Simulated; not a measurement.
The calculation used DFT PBE, scalar-relativistic, plane waves, PAW. The screen uses 420 eV, coarse Γ-centred meshes (up to 0.6 Å⁻¹ on the start cell), Gaussian smearing of 0.2 eV, tolerances of 0.08 eV/Å and 0.8 GPa and 16 steps at most, with the symmetry of each start kept. Magnetic atoms start with parallel moments. Energies are free energies per atom, good to about 0.1 eV/atom between metallic cells, end volumes are rough, and groups of ends are read at 0.1 Å.

Two unrelaxed guesses for MnAs:

A.

Space group C2/m (No. 12). a = 4.459 Å, b = 3.513 Å, c = 4.936 Å, α = 90.00°, β = 91.98°, γ = 90.00°
| atom | site | symmetry | x | y | z |
| --- | --- | --- | --- | --- | --- |
| Mn | 2b | 2/m | 0.5000 | 0.0000 | 0.0000 |
| As | 2c | 2/m | 0.0000 | 0.0000 | 0.5000 |

B.

Space group Cmcm (No. 63). a = 3.579 Å, b = 6.075 Å, c = 5.478 Å, α = 90.00°, β = 90.00°, γ = 90.00°
```json
{"atom": "Mn", "site": "4a", "symmetry": "2/m..", "x": "0.0000", "y": "0.0000", "z": "0.0000"}
{"atom": "As", "site": "4c", "symmetry": "m2m", "x": "0.5000", "y": "0.8500", "z": "0.2500"}
```

Problem. Which is lower as given, and which after relaxing?

Solution. As given, B is lower by 0.68 eV/atom. Relaxed, B is lower by 0.31 eV/atom, so the order holds. A goes from C2/m at 19.3 Å³/atom to Cmmm at 15.7 Å³/atom and gains 0.41 eV/atom. B goes from Cmcm at 14.9 Å³/atom to P6_3/mmc at 16.0 Å³/atom and gains 0.04 eV/atom. The closest pair in A goes from As–As and Mn–Mn at 2.84 Å to Mn–As at 2.60 Å. The closest pair in B goes from Mn–As at 2.43 Å to Mn–As at 2.52 Å. At the end: counting As atoms around Mn (those within 1.25 times the shortest such distance or 1.15 times the sum of covalent radii; a plus sign parts nearer from farther groups), A has Mn 4+4 and B has Mn 6.

Other magnetic orders may lie lower.

Of two of the runs behind this (PBE cell relaxation; inputs of 2 to 4 atoms), the shorter took 22 s of wall time and the longer 29 s, on one thread of AMD EPYC 9R45 (Zen 5). Launch command: `dft run input.yaml --threads 1 --pin off --max-ram 2560MiB --backend cpu --events-out ev --progress --plain --runs-dir out`. The hosts were shared with other jobs. The program was a development build.
